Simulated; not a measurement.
Tubes are rolled from the relaxed GaP monolayer (P3m1, bond 2.28 Å, gap on the mesh 1.64 eV), with Ga inside where it is buckled; atoms and period are relaxed, and energies count from the flat sheet.

Method: DFT PBE, scalar-relativistic, plane waves, PAW.

Cutoff 420 eV, Gaussian smearing of 0.05 eV, energies at zero smearing, symmetry of each start kept, no spin polarisation.

```tsv
start	atoms	k mesh	excess energy (meV/atom)	period (Å)	mean diameter (Å)	gap on the mesh (eV)	highest filled level or Fermi level under vacuum (eV)
(5,0)	20	1×1×7	-50.2	6.503	6.47	1.29	5.64
(4,0)	16	1×1×7	-23.7	6.387	5.33	0.98	5.65
```

An odd mesh misses points on the zone edge, so a gap read on it can be too wide.

Cost: 2 runs of about 9.9 core-minutes in all, on Intel Xeon 6975P-C (Granite Rapids) (shared hosts).